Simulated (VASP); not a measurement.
A run of VASP 6.6.1 is set up as follows.

Contents of INCAR:

```
SYSTEM = CO
PREC = Accurate
ENCUT = 400
EDIFF = 1E-6
ISMEAR = 0
SIGMA = 0.01
LREAL = .FALSE.
LASPH = .TRUE.
NELM = 100
ALGO = Normal
ISIF = 2
LWAVE = .FALSE.
LCHARG = .FALSE.
METAGGA = R2SCAN
LMIXTAU = .TRUE.
LUSE_VDW = .TRUE.
IVDW_NL = 2
BPARAM = 11.95
CPARAM = 0.0093
NBANDS = 12
ISYM = 0
```

KPOINTS

```
Automatic mesh
0
G
  1 1 1
  0 0 0
```

The input POSCAR:

```
CO                                      
1.0
   11.4664208122      0.0000000000      0.0000000000
    0.0000000000     11.9664208122      0.0000000000
    0.0000000000      0.0000000000     12.4664208122
  C               O             
     1     1
Selective dynamics
Direct
     0.5219830802999965    0.5161969978000016    0.4612390425999990   F   F   F
     0.4773768654687762    0.4918125284690365    0.5398882483994512   T   T   T
```

Potentials or basis: VASP PAW PBE potentials, release 64 (C, O).

Launch:

```bash
$ cat potpaw_PBE.64/C/POTCAR potpaw_PBE.64/O/POTCAR > POTCAR
$ mpirun -np 4 vasp_gam > vasp.out
```

**Question.** Estimate the largest force.

**Answer.** 1.013 eV/Å.

**Question.** What does it give for the gap between the frontier levels?

**Answer.** 7.69 eV.

Forces in eV/Å, atoms in the order of the input:
```
C   -0.450 -0.264  0.868
O    0.450  0.264 -0.868
```

Caveat: the standard files for N, O and F lose accuracy on very short bonds; the PAW data sets were made with another functional, which shifts forces and pressure a little. r2SCAN opens gaps a little over a GGA but as a rule still falls short of measured ones.

Timing: the VASP run behind this (2 atoms in its input) needed 8.9 min of wall time on 4 MPI ranks of Intel Xeon Platinum 8559C (Emerald Rapids). The host was shared with other jobs, which can slow a run.
